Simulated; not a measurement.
input.yaml

```yaml
crystal:
  lattice:
    - [-2.8195767765, 2.5018849455, 1.299239341]
    - [2.5018849455, -2.8195767765, 1.299239341]
    - [2.9584322913, 2.9584322913, -1.8810925111]
  atoms:
    - { symbol: Zn, position: [0.9856353095, 0.0143646905, 1.0] }
    - { symbol: Zn, position: [0.7643646905, 0.2356353095, 0.5] }
hamiltonian:
  xc: blyp
  pseudopotentials:
    kind: paw
    paw:
      Zn: "pseudopotentials/Zn.paw"
basis:
  ecutwfc: 420
  fft_grid_basis: typed
kpoints:
  mp_grid: { grid: [24, 24, 14], shift: [0, 0, 0] }
magnetization:
  spin_polarized: false
scf:
  occupations: { method: fermi_dirac, width: 0.1 }
```

Terminal output

```
Engine: dft, x86_64-unknown-linux-gnu
Pseudopotentials: kind: paw
Pseudopotential: Zn, paw, valence charge 12, recommended cutoff 420 eV (normal) 
Functional definition: BLYP
  parameter beta = 0.0042
  parameter a = 0.04918
  parameter b = 0.132
  parameter c = 0.2533
  parameter d = 0.349
  exchange = b88_x(beta = beta)
  correlation = lyp_c(a = a, b = b, c = c, d = d)
Crystal: 2 atoms, lattice volume = 37.728 Å³
Basis set: ecut = 420 eV, 741 PW (Γ), exchange–correlation on 54×54×64 points (8 copies of the dense FFT grid, shifted against one another)
Bands: 16, of which v1, the nominal top of the filled ones, is band 12 counted from 1 (11 counted from 0)
Symmetry: 4 space group operations
Space group: C2/c (ITA 15), of the structure as read, at distance tolerance 3.4e-5 Å
k-points: 2114 of 8064
Non-local potential: Zn, projectors of the file, l = 0: 2, l = 1: 2, l = 2: 3, l = 3: 1
PAW form: soft (Blöchl's): semilocal exchange-correlation on the pseudo side does not see the compensation charge
PAW frozen core: Zn, regenerated for the run's functional, and the local potential with it (the file was generated under x = pbe(κ = 0.804, μ = 0.2195149727645171), c = pbe(β = 0.06672455060314922))
PAW one-centre angular grid: Zn, 590 points (default); XC on 64 Gauss nodes
Initial density: superposition of atomic densities (neutral atoms: chi_scale 0, normalization atom), corrected by the library's trained network
Initial wavefunctions: pseudopotential atomic-orbital guess
Functional: x = b88, c = lyp
SCF iter   1: F=—  HF=-6656.815221 eV  |F-HF|=—  |Δ(HF+E_count)|=         —  Δρ=5.54e-3  dr2=1.52e-2  ethr=1.77e-3  ⟨swp⟩=5.3  Hψ=164611  notcnv=0
SCF iter   2: F=—  HF=-6656.813476 eV  |F-HF|=—  |Δ(HF+E_count)|=   1.74e-3  Δρ=4.20e-3  dr2=5.98e-3  ethr=6.35e-5  ⟨swp⟩=1.0  Hψ=50760  notcnv=0
SCF iter   3: F=—  HF=-6656.815265 eV  |F-HF|=—  |Δ(HF+E_count)|=   1.79e-3  Δρ=3.73e-3  dr2=4.42e-3  ethr=2.49e-5  ⟨swp⟩=2.0  Hψ=57066  notcnv=0
SCF iter   4: F=—  HF=-6656.813058 eV  |F-HF|=—  |Δ(HF+E_count)|=   2.21e-3  Δρ=6.51e-4  dr2=2.01e-4  ethr=1.84e-5  ⟨swp⟩=2.0  Hψ=55385  notcnv=0
SCF iter   5: F=—  HF=-6656.813135 eV  |F-HF|=—  |Δ(HF+E_count)|=   7.64e-5  Δρ=4.09e-4  dr2=4.31e-5  ethr=8.39e-7  ⟨swp⟩=2.0  Hψ=59304  notcnv=0
SCF iter   6: F=—  HF=-6656.813145 eV  |F-HF|=—  |Δ(HF+E_count)|=   1.07e-5  Δρ=1.53e-4  dr2=5.91e-6  ethr=1.80e-7  ⟨swp⟩=2.8  Hψ=59512  notcnv=0
SCF iter   7: F=—  HF=-6656.813144 eV  |F-HF|=—  |Δ(HF+E_count)|=   9.36e-7  Δρ=4.37e-5  dr2=4.04e-7  ethr=2.46e-8  ⟨swp⟩=2.0  Hψ=59285  notcnv=0
SCF iter   8: F=-6656.813144 eV  HF=-6656.813144 eV  |F-HF|=1.03e-7  |Δ(HF+E_count)|=   7.93e-8  Δρ=1.97e-5  dr2=8.47e-8  ethr=4.17e-10  ⟨swp⟩=2.1  Hψ=68306  notcnv=0
SCF 1 converged in 8 iterations: F = -6656.813144 eV  dr2 = 8.47e-8
SCF converged after 8 iterations
Free energy (F): -6656.813144 eV
Harris-Foulkes:  -6656.813144 eV  (|F-HF|=1.03e-7)
Internal energy: -6656.788993 eV  (E = F + TS)
E sigma→0 (E₀):  -6656.801069 eV
Entropy (-TS):   -0.024151 eV (-12.076 meV/atom)
Fermi energy:    8.402333 eV
--- Per-component energies (eV) ---
  E_band       = 43.688839
  E_kinetic    = 261.275546
  E_local      = -3395.825980  (includes V_loc(G=0)·N_el)
  E_nonlocal   = 1216.080464
  E_hartree    = 1422.527546
  E_xc         = -271.634972
  E_vxc        = -100.744819  (∫ρ·V_xc dr)
  E_paw        = -3671.700765  (= ΣΔE_a)
  E_vpaw       = -782.128835  (= ΣTr[D̂ρ^β])
  E_aug_tail   = -0.000745  (compensation charges beyond the density's cutoff)
  E_ewald      = -2217.378843
  E_core_change = -0.131244  (= ΣΔE_core)
  E_smearing   = -0.024151  (= −TS)
  E_closure    = 0.000000  (closes the sum)
  Σ components = -6656.813144   (vs F -6656.813144, Δ=0.00e0)
```

Run time: the run behind this (2 atoms in its input) took 23 s of wall time on 2 threads of Intel Xeon Platinum 8488C (Sapphire Rapids). The host was shared, so the time is rough. The program was a development build.
